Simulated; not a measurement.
A run on a 12-atom cell of ZrTi3O8 built on tetragonal HfO2 (relaxed group Pmm2) (it has left that coordination) left the output below. The geometry is the r2SCAN minimum.

The cell:
```
CELL_PARAMETERS angstrom
3.70332 0.00000 0.00000
0.00000 6.33585 0.00000
0.00000 0.00000 5.58160
ATOMIC_POSITIONS crystal
Zr 0.50000 0.00000 0.52107
Ti 0.00000 0.74921 0.95809
O 0.50000 0.72237 0.35887
O 0.00000 0.00000 0.14409
O 0.00000 0.00000 0.67755
O 0.50000 0.75133 0.83986
Ti 0.50000 0.50000 0.55833
Ti 0.00000 0.25079 0.95809
O 0.50000 0.27763 0.35887
O 0.00000 0.50000 0.11586
O 0.00000 0.50000 0.66944
O 0.50000 0.24867 0.83986
```

The log, with set-up remarks and timings taken out:
```
scf.n_extra_bands = 7 over 48 filled bands (N_el = 96.0): the run solves 55 bands
Pseudopotential: Zr, paw, valence charge 12, recommended cutoff 500 eV (meta_gga)
Pseudopotential: Ti, paw, valence charge 12, recommended cutoff 500 eV (meta_gga)
Pseudopotential: O, paw, valence charge 6, recommended cutoff 500 eV (meta_gga)
Functional definition: r2SCAN
Crystal: 12 atoms, lattice volume = 130.965 Å³
Basis set: ecut = 500 eV, 3347 PW (Γ)
Bands: 55, of which v1, the nominal top of the filled ones, is band 48 counted from 1 (47 counted from 0)
Symmetry: 4 space group operations
Space group: Pmm2 (ITA 25)
k-points: 60 of 192 (time reversal used)
Free energy (F): -16275.977096 eV
Fermi energy:    8.519536 eV
--- Per-component energies (eV) ---
  E_band       = -779.838268
  E_kinetic    = 2566.804409
  E_local      = -6070.345754
  E_nonlocal   = 460.542333
  E_hartree    = 2268.073179
  E_xc         = -1029.150800
  E_vxc        = -1465.890775
  E_paw        = -7411.945835
  E_vpaw       = -901.995415
  E_vtau       = 94.892593
  E_ewald      = -7058.782122
  E_core_change = -1.180640
--- Forces (eV/Å), atoms counted from 1 ---
  atom   1  Zr      0.00000      0.00000    -0.00250
  atom   2  Ti      0.00000    -0.00323    -0.00153
  atom   3  O       0.00000      0.00016      0.00041
  atom   4  O       0.00000      0.00000      0.00306
  atom   5  O       0.00000      0.00000      0.00031
  atom   6  O       0.00000      0.00021    -0.00015
  atom   7  Ti      0.00000      0.00000      0.00092
  atom   8  Ti      0.00000      0.00323    -0.00153
  atom   9  O       0.00000    -0.00016      0.00041
  atom  10  O       0.00000      0.00000      0.00015
  atom  11  O       0.00000      0.00000      0.00073
  atom  12  O       0.00000    -0.00021    -0.00015
--- Stress (GPa, compression-positive) ---
       -0.001486       0.000000       0.000000
        0.000000       0.012439       0.000000
        0.000000       0.000000       0.006626
  P = ⅓ Tr σ = 0.0059 GPa (0.059 kbar)
--- Band table (eV; the first three rows and the last of 60) ---
  k-point 0: bands = […, 7.2550, 7.8689, 8.0694, 8.1126, 8.3064, 8.3453, 11.7133, 12.0825, 12.6938, 12.7075, …]
  k-point 1: bands = […, 7.2937, 7.7120, 7.9098, 8.0950, 8.2842, 8.3444, 11.7167, 12.0733, 12.6702, 12.7090, …]
  k-point 2: bands = […, 7.2977, 7.4476, 7.6845, 8.0644, 8.2324, 8.3403, 11.7234, 12.0550, 12.5995, 12.7429, …]
  k-point 59: bands = […, 7.1247, 7.2988, 7.6258, 7.7775, 8.0643, 8.1097, 12.0642, 12.0806, 12.1625, 12.4101, …]
```

Levels at the listed points, from bands.tsv (eV from the Fermi energy, bands near the gap, counted from 0):
```tsv
# k_distance	band_43	band_44	band_45	band_46	band_47	band_48	band_49	band_50	band_51
# fermi_ev = 8.519536
# [0, 0, 0] at k_distance = 0.000000
# [0.5, 0, 0] at k_distance = 0.848319
# [0.5, 0.5, 0] at k_distance = 1.344163
# [0, 0.5, 0] at k_distance = 2.192482
# [0, 0, 0.5] at k_distance = 2.942588
# [0.5, 0, 0.5] at k_distance = 3.790907
# [0.5, 0.5, 0.5] at k_distance = 4.286751
# [0, 0.5, 0.5] at k_distance = 5.135070
# [0.364583, 0, -0.5] at k_distance = 6.511906
# levels_relative_to = fermi_ev
0.000	-0.651	-0.450	-0.407	-0.213	-0.174	3.194	3.563	4.174	4.188
0.848	-0.949	-0.873	-0.594	-0.569	-0.548	3.355	3.464	3.655	3.831
1.344	-0.530	-0.497	-0.473	-0.446	-0.370	3.409	3.522	3.527	3.888
2.192	-0.824	-0.782	-0.782	-0.595	-0.330	3.615	3.783	3.858	4.284
2.943	-0.995	-0.944	-0.467	-0.319	-0.183	3.207	3.527	4.046	4.221
3.791	-0.694	-0.438	-0.348	-0.228	-0.146	3.369	3.588	3.676	3.985
4.287	-1.221	-0.894	-0.742	-0.455	-0.410	3.545	3.561	3.643	3.891
5.135	-1.159	-0.968	-0.898	-0.854	-0.638	3.324	3.699	3.876	4.151
6.512	-0.657	-0.624	-0.443	-0.360	0.002	3.418	3.577	3.667	4.010
```
In order the rows are Γ, X, S, Y, Z, U, R, T, Z–U (0.73).

Q: Which of these blocks stood in the input: relax, gw, phonons, dielectric, magnetization (spin_orbit)?

A: None of them. A single point prints forces and stress when the output block asks for them.

Q: Which k mesh was typed?

A: 8×4×6, Γ-centred. Other answers can fit too; this one was computed.

Q: How were the bands filled?

A: Fixed occupations.

Wall time 4.7 s on 1 × NVIDIA H100 80GB HBM3 with 2 threads of AMD EPYC 7R13 Processor (Zen 3) (shared host), load about 1.3 per core; peak host memory 1.5 GiB.

Spin-unpolarised throughout. Whether this structure exists isn't addressed.

Spin-orbit coupling is left out.
